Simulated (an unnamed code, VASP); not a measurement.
**Cu: VASP beside the unnamed code**

The input INCAR:

```
SYSTEM = Cu
PREC = Accurate ; ENCUT = 600
EDIFF = 1E-6 ; ISMEAR = 0
SIGMA = 0.1 ; LREAL = .False.
LASPH = .True. ; NELM = 80
ALGO = Fast ; ISIF = 3
LWAVE = .False. ; LCHARG = .False.
GGA = PS ; IBRION = 2
NSW = 90 ; EDIFFG = -0.04
```

File KPOINTS:

```
Automatic mesh
0
Gamma
  6 6 6
  0 0 0
```

File POSCAR:

```
Cu
1.0
    0.0000000000      2.3559392742      2.3559392742
    2.3559392742      0.0000000000      2.3559392742
    2.3559392742      2.3559392742      0.0000000000
Cu
2
Direct
    0.5000000000      0.5000000000      0.5000000000
    0.7500000000      0.7500000000      0.7500000000
```

Input for the unnamed code:

```yaml
crystal:
  lattice:
    - [0.0, 2.3559392742, 2.3559392742]
    - [2.3559392742, 0.0, 2.3559392742]
    - [2.3559392742, 2.3559392742, 0.0]
  atoms:
    - { symbol: Cu, position: [0.5, 0.5, 0.5] }
    - { symbol: Cu, position: [0.75, 0.75, 0.75] }
basis:
  ecutwfc: 420
kpoints:
  mp_grid: { grid: [6, 6, 6] }
hamiltonian:
  xc: pbesol
scf:
  occupations: { method: gaussian, width: 0.1 }
  lower_state_search: "off"
output:
  forces: true
  stress: true
  eigenvalues: true
relax:
  adjacent_minimum: "off"
  f_tol: 0.04
  max_steps: 70
  cell: { stress_tol: 0.4 }
```

Alike in both runs: task relaxation of cell and atoms; functional PBEsol; k mesh 6 × 6 × 6; occupations gaussian, width 0.1 eV; no spin polarisation.

```csv
,VASP,unnamed code
version,VASP 6.6.1,unnamed code
potentials or method,"VASP PAW PBE potentials, release 64 (Cu)","scalar-relativistic, plane waves, PAW"
plane-wave cutoff (eV),600,420
valence electrons in the cell,22,38
```

VASP gave:

* gap on the k mesh at the Fermi level, each at its own relaxed structure (eV): none
* relaxed volume (Å³/atom): 17.98
* relaxed cell length with the largest relative difference (Å): 3.705
* energy change over the relaxation (meV/atom): -515

Question: Which values does the unnamed code return?

Answer: gap on the k mesh at the Fermi level, each at its own relaxed structure (eV): none; relaxed volume (Å³/atom): 17.92; relaxed cell length with the largest relative difference (Å): 3.701; energy change over the relaxation (meV/atom): -502.

A gap of «none» marks a metal or a gap that the smearing closes. The two sets of potentials don't hold the same shells in valence.

Caveats: the k mesh is coarse (spacing up to 0.38 Å⁻¹), so the values aren't converged; the volume moved by over 15 % (VASP); the PAW data sets were made with another functional, which shifts forces and pressure a little (VASP).
